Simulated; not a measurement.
**Calculated with an electronic-structure code: ZnSb, settings compared**

Input:

```yaml
crystal:
  lattice:
    - [0.0, 2.82373, 2.82373]
    - [2.82373, 0.0, 2.82373]
    - [2.82373, 2.82373, 0.0]
  atoms:
    - { symbol: Sb, position: [0.0, 0.0, 0.0] }
    - { symbol: Zn, position: [0.5, 0.5, 0.5] }
  symmetry: { tolerance: 0.0003 }
kpoints:
  mp_grid: { grid: [6, 6, 6], shift: [0, 0, 0] }
magnetization:
  spin_polarized: false
scf:
  occupations: { method: fermi_dirac, width: 0.0585 }
hamiltonian:
  pseudopotentials: { kind: paw }
  xc: pbe
basis:
  ecutwfc: 420
output:
  forces: true
  stress: true
  eigenvalues: true
```

Launch command:

```bash
dft run input.yaml --threads 1 --pin off --max-ram 2560MiB --backend cpu --events-out ev --progress --plain --runs-dir out
```

Origin of the cell: a known structure type with other elements, at an estimated volume, so it need not be a known compound.

Output of this run (shortened):

```
Pseudopotentials: kind: paw
Pseudopotential: Sb, paw, valence charge 15, recommended cutoff 420 eV (normal), Sb.paw
Pseudopotential: Zn, paw, valence charge 12, recommended cutoff 420 eV (normal), Zn.paw
Functional definition: PBE
  exchange = pbe_x(kappa = kappa, mu = beta*pi^2/3)
  correlation = pbe_c(beta = beta)
Crystal: 2 atoms, lattice volume = 45.030 Å³
Basis set: ecut = 420 eV, 893 PW (Γ), exchange–correlation on 54×54×54 points (8 copies of the dense FFT grid, shifted against one another)
Bands: 18, of which v1, the nominal top of the filled ones, is band 14 counted from 1 (13 counted from 0)
Symmetry: 48 space group operations
Space group: Fm-3m (ITA 225), of the structure as read, at distance tolerance 1.1e-3 Å
k-points: 16 of 216
[… 4 lines left out …]
Initial density: superposition of atomic densities (neutral atoms: chi_scale 0, normalization atom), corrected by the library's trained network
Functional: x = pbe(κ = 0.804, μ = 0.219515), c = pbe(β = 0.066725)
SCF iter   1: F=—  HF=-9803.294525 eV  Δρ=1.69e-3  dr2=1.69e-3
SCF iter   2: F=—  HF=-9803.293710 eV  Δρ=6.03e-4  dr2=2.26e-4
SCF iter   3: F=—  HF=-9803.293817 eV  Δρ=3.39e-4  dr2=4.66e-5
SCF iter   4: F=—  HF=-9803.293805 eV  Δρ=1.37e-4  dr2=4.53e-6
SCF iter   5: F=—  HF=-9803.293807 eV  Δρ=6.04e-5  dr2=1.20e-6
SCF iter   6: F=-9803.293807 eV  HF=-9803.293807 eV  Δρ=1.82e-5  dr2=9.00e-8
SCF 1 converged in 6 iterations: F = -9803.293807 eV  dr2 = 9.00e-8
SCF converged after 6 iterations
Free energy (F): -9803.293807 eV
Harris-Foulkes:  -9803.293807 eV  (|F-HF|=4.81e-9)
Internal energy: -9803.272066 eV  (E = F + TS)
E sigma→0 (E₀):  -9803.282937 eV
Entropy (-TS):   -0.021741 eV (-10.871 meV/atom)
Fermi energy:    10.044778 eV
--- Per-component energies (eV) ---
  E_band       = -120.754003
  E_kinetic    = 337.778842
  E_local      = -3165.838658  (includes V_loc(G=0)·N_el)
  E_nonlocal   = 973.802907
  E_hartree    = 1384.936270
  E_xc         = -275.743490
  E_vxc        = -148.342426  (∫ρ·V_xc dr)
  E_paw        = -6401.211365  (= ΣΔE_a)
  E_vpaw       = -888.044603  (= ΣTr[D̂ρ^β])
  E_aug_tail   = -0.000370  (compensation charges beyond the density's cutoff)
  E_ewald      = -2656.996201
  E_smearing   = -0.021741  (= −TS)
  Σ components = -9803.293807   (vs F -9803.293807, Δ=0.00e0)
--- Forces (eV/Å), atoms counted from 1 ---
  atom   1  Sb    -0.000000     0.000000    -0.000000
  atom   2  Zn     0.000000    -0.000000    -0.000000
  max |Σ_I F_I| component: 0.0 eV/Å
--- Stress (GPa, compression-positive) ---
        0.911278       0.000000       0.000000
        0.000000       0.911278      -0.000000
       -0.000000       0.000000       0.911278
  P = ⅓ Tr σ = 0.9113 GPa (9.113 kbar)
```

The same input was run again with these changes:

1. `hamiltonian.dispersion` default → d3bjatm
2. `scf.mixing.preconditioner` default → resta
3. `scf.occupations.width` 0.0585 → default; `scf.occupations.method` fermi_dirac → tetrahedron_uncorrected
4. `scf.occupations.method` fermi_dirac → cold; `scf.occupations.width` 0.0585 → 0.15

```tsv
run	end	SCF iterations	P (GPa)	max force component (eV/Å)	moment (μB)	ΔE(σ→0) (meV/atom)
base	converged	6	0.91	0.000	–	0
1	converged	6	-1.82	0.000	–	–
2	converged	7	0.91	0.000	–	0.00
3	converged	8	1.94	0.000	–	137.94
4	converged	7	0.89	0.000	–	0.13
```

Energies are compared only where functional, datasets, charge and starting cell are the same.

Caveats of the base run: no moments, though an odd count or open d shells may carry them; no spin-orbit coupling, though heavy elements are present; the k mesh is coarse if the cell is a metal.

The base run ran for 1.1 s on 1 thread of Arm Neoverse V1, on a shared host, peak memory 0.29 GiB, from the program's own first density.
